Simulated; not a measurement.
**5 guesses for Sn₃Br and where they end**

Computed with DFT PBE, scalar-relativistic, plane waves, PAW. Settings: cutoff 420 eV, Γ-centred meshes spaced at most about 0.3 Å⁻¹, and about 0.25 Å⁻¹ or finer for metals (2π included), Gaussian smearing. No spin polarisation in the final relaxations.

Each guess was relaxed in cell and atoms at zero pressure, within the symmetry of its start. Temperature and zero-point effects are left out. Coordination counts Sn atoms around Br (those within 1.25 times the shortest such distance or 1.15 times the sum of covalent radii; the shortest distance is added where it is long for a bond).

```tsv
guess	made from	start group	V start (Å³/atom)	end group	V end (Å³/atom)	coordination at the end	gap on mesh (eV)	E over the lowest end (meV/atom)
1	NaIn3 type	P6_3/mmc	31.1	P6_3/mmc	28.6	Br 12 from 3.4 Å	0	89
2	ReO3 type	Pm-3m	35.0	Pm-3m (anti-ReO3)	47.1	Br 6	0	837
3	SnMo3 type	Pm-3n	24.0	?	?	?	?	?
4	LuTl3 type	Pm-3m	25.4	Pm-3m	28.6	Br 12 from 3.4 Å	0	122
5	random cell	P6/mmm	31.4	P6/mmm	29.6	Br 6 from 3.2 Å	0	0
```

Guess 3 as it starts:

```cif
data_structure
_symmetry_space_group_name_H-M 'Pm-3n'
_symmetry_Int_Tables_number 223
_cell_length_a 5.7679
_cell_length_b 5.7679
_cell_length_c 5.7679
_cell_angle_alpha 90.000
_cell_angle_beta 90.000
_cell_angle_gamma 90.000
_cell_volume 191.89
loop_
_atom_site_label
_atom_site_type_symbol
_atom_site_symmetry_multiplicity
_atom_site_Wyckoff_symbol
_atom_site_fract_x
_atom_site_fract_y
_atom_site_fract_z
_atom_site_occupancy
Sn1 Sn 6 c 0.25000 0.00000 0.50000 1
Br1 Br 2 a 0.00000 0.00000 0.00000 1
```

Problem. Predict the end of this guess and its energy over the lowest end.

Solution. It ends in space group Pm-3n (No. 223), with a = 6.170 Å, 29.4 Å³/atom and no gap. It lies 117 meV/atom over the lowest end, above guess 1 and within the noise of guess 4. Counting Sn atoms around Br, this end has Br 12 from 3.4 Å and the lowest (guess 5) has Br 6 from 3.2 Å.

```xyz
8
Lattice="6.1700 0.0000 0.0000 0.0000 6.1700 0.0000 0.0000 0.0000 6.1700" Properties=species:S:1:pos:R:3 pbc="T T T"
Sn    1.5425    0.0000    3.0850
Sn    3.0850    4.6275    0.0000
Sn    4.6275    0.0000    3.0850
Sn    3.0850    1.5425    0.0000
Sn    0.0000    3.0850    4.6275
Sn    0.0000    3.0850    1.5425
Br    0.0000    0.0000    0.0000
Br    3.0850    3.0850    3.0850
```

Formation energies are uncorrected and refer to the elements' standard structures at the same level. The references include grey tin and crystalline Br.

Problem. Is the lowest end bound against the elements?

Solution. Too close to call: its formation energy is −0.01 eV/atom. The formation energy is too near zero to say whether this cell lies below the elements.

For metals, differences of a few meV/atom aren't resolved. In P6/mmm, Pm-3m at 28.6 Å³/atom, Pm-3m at 47.1 Å³/atom an odd number of electrons in the primitive cell allows no gap without spin; a larger cell or a magnetic state could open one. A magnetic state wasn't ruled out in cells without spin, among them Pm-3m at 28.6 Å³/atom, Pm-3m at 47.1 Å³/atom. The reference form of Br is held partly by dispersion forces, which this level lacks. Cells relaxed within their symmetry can be saddle points. A lower structure may well exist outside this small set. Some structure types and database cells were kept out of the candidates from the start, so a known form may be missing.

Timing: 5 of the runs behind this (PBE cell relaxation; inputs of 4 to 8 atoms) needed 16 to 94 s of wall time each (median 31 s), on one thread of Intel Xeon 6975P-C (Granite Rapids). Launch command: `dft run input.yaml --threads 1 --pin off --max-ram 2560MiB --backend cpu --events-out ev --progress --plain --runs-dir out`. The hosts were shared with other jobs. The program was a development build.
